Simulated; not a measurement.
# Al₄Sb₃P (ordering on wurtzite) by several functionals

All numbers come from a PAW code. Values at 0 K without nuclear motion; no magnetic order is allowed, and the phase may be a hypothetical one.

An ordered 8-atom cell of Al₄Sb₃P on the wurtzite lattice (P3m1), relaxed with r2SCAN. Space group P3m1 (No. 156), trigonal; a = 4.233 Å, c = 13.964 Å in the conventional setting, 27.09 Å³ an atom. Around P lie 4 Al at 2.39–2.53 Å; around Sb lie 4 Al at 2.63–2.67 Å; around Sb lie 4 Al at 2.63–2.68 Å; around Al lie 1 P at 2.39 Å and 3 Sb at 2.63 Å; around Al lie 4 Sb at 2.63–2.67 Å; around Al lie 3 P at 2.53 Å and 1 Sb at 2.68 Å.

```
CELL_PARAMETERS angstrom
4.23300 0.00000 0.00000
-2.11650 3.66588 0.00000
0.00000 0.00000 13.96412
ATOMIC_POSITIONS crystal
P 0.66667 0.33333 0.00042
Sb 0.66667 0.33333 0.49912
Sb 0.33333 0.66667 0.75902
Sb 0.33333 0.66667 0.23888
Al 0.66667 0.33333 0.82940
Al 0.66667 0.33333 0.30789
Al 0.33333 0.66667 0.56800
Al 0.33333 0.66667 0.04728
```

Relaxed lattice by functional, symmetry kept:
```csv
functional,k mesh,a (Å),c (Å),volume (Å³/atom)
PBE,6×6×2,4.265,14.045,27.66
r2SCAN,6×6×2,4.233,13.964,27.09
```

Gaps on the r2SCAN cell, each the least over its mesh and the special points:
```json
{"level": "PBE", "k mesh": "12×12×2", "gap (eV)": "0.20", "kind": "direct", "edges": "Γ", "least direct gap (eV)": "0.20", "rough cost": "70 core-seconds"}
{"level": "PBE+SOC", "k mesh": "12×12×2", "gap (eV)": "0", "kind": "–", "edges": "–", "least direct gap (eV)": "–", "rough cost": "6 core-minutes"}
{"level": "r2SCAN", "k mesh": "12×12×2", "gap (eV)": "0.58", "kind": "direct", "edges": "Γ", "least direct gap (eV)": "0.58", "rough cost": "80 core-seconds"}
{"level": "HSE06", "k mesh": "6×6×2", "gap (eV)": "0.79", "kind": "direct", "edges": "Γ", "least direct gap (eV)": "0.79", "rough cost": "13 core-minutes"}
{"level": "PBE0", "k mesh": "6×6×2", "gap (eV)": "1.42", "kind": "direct", "edges": "Γ", "least direct gap (eV)": "1.42", "rough cost": "13 core-minutes"}
```
PBE, PBE+SOC: smearing of 0.02 eV; the others have fixed occupations.
Wave cutoffs: 420 eV, 500 eV (r2SCAN).
Costs come from shared machines and give only the order; PBE's includes the band path. The runs had 4 threads of Arm Neoverse V1, with other jobs on the host.

HSE06 gives a direct gap of 0.79 eV at Γ. Spin-orbit coupling changes the PBE gap by -0.199 eV, and no gap is left. With so small a gap spin-orbit coupling can invert the bands, which the size of the gap doesn't show: the edges may have crossed and parted again.

r2SCAN covers 64 % of the step from PBE to HSE06, while HSE06 needs about 10 times r2SCAN's rough cost (on a coarser mesh). Spin-orbit coupling moves the least or the direct gap by up to 0.20 eV, so it has to be included where a tenth of an eV counts. The levels disagree on the kind of gap: direct with PBE, r2SCAN, HSE06, PBE0; zero gap with PBE+SOC.

Only the levels marked +SOC include spin-orbit coupling.
